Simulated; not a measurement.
YAs: modes against the lattice constant

Theory: DFT LDA, scalar-relativistic, plane waves, PAW. Cutoff 420 eV, 14×14×14 k-points (Γ-centred), Fermi-Dirac smearing of 0.15 eV. No spin polarisation. Phonons by linear response, acoustic sum rule imposed.

The cell is fixed (symmetry leaves no force on the atoms) and stands under 14.7 GPa:
```cif
data_structure
_symmetry_space_group_name_H-M 'P 1'
_symmetry_Int_Tables_number 1
_cell_length_a 3.8577
_cell_length_b 3.8577
_cell_length_c 3.8577
_cell_angle_alpha 60.000
_cell_angle_beta 60.000
_cell_angle_gamma 60.000
_cell_volume 40.59
loop_
_atom_site_label
_atom_site_type_symbol
_atom_site_fract_x
_atom_site_fract_y
_atom_site_fract_z
_atom_site_occupancy
Y1 Y 0.00000 0.00000 0.00000 1
As1 As 0.50000 0.50000 0.50000 1
```

The cell is the ideal cubic rocksalt prototype; whether it is the stable structure of this composition wasn't checked. In a metal, frequencies and elastic constants depend on the k mesh and the smearing, soft modes and shear constants most.

**Question.** How do the optical zone-centre modes (counted from the lowest optical one, degenerate ones once; i marks imaginary ones) of this metal change over a = 5.456 and 5.780 Å (k meshes 14×14×14, 12×12×12)?

**Answer.**
```tsv
a (Å)	5.456	5.780
pressure (GPa)	14.7	-3.5
mode 1 (cm⁻¹)	247	178
```

Cost: 2 runs of about 0.83 core-minutes in all, on Intel Xeon 6975P-C (Granite Rapids) (shared hosts).